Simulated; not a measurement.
HfOF2 (P4/mmm) at 3 levels of theory

One geometry, relaxed with PBE; plane waves with PAW potentials, scalar-relativistic unless the row names spin-orbit coupling. No spin polarisation but for the spin–orbit row. Gaps are the least over mesh and band path; pressure is positive in compression.

```xyz
4
Lattice="4.1922 0.0000 0.0000 0.0000 4.1922 0.0000 0.0000 0.0000 3.9682" Properties=species:S:1:pos:R:3 pbc="T T T"
Hf    0.0000    0.0000    0.0000
O     0.0000    0.0000    1.9841
F     2.0961    0.0000    0.0000
F     0.0000    2.0961    0.0000
```

```tsv
level	cutoff (eV)	k mesh	gap (eV)	pressure (GPa)
PBE	420	6×6×6	3.75	0.0
```

**Question.** What comes out on the same cell with r2SCAN, PBE with spin-orbit coupling?

**Answer.**
```
                       level  cutoff (eV)  k mesh  gap (eV)  pressure (GPa)
                      r2SCAN          500   6×6×6      4.28            -3.3
PBE with spin-orbit coupling          420   6×6×6      3.68            -0.2
```

Spin-orbit coupling matters for the bands of heavy elements and enters only rows that name it.

The cell was found from a structure generator's guess, not taken from experiment.

Wall times with 4 atoms in the input, where recorded: PBE cell relaxation, 18 s; PBE single point, 61 s; r2SCAN single point, 62 s; PBE single point with spin-orbit coupling, 80 s. They ran on one thread of Intel Xeon at 2.7 GHz. This isn't a like-for-like benchmark. The hosts were shared, so the times are rough. The program was a development build.
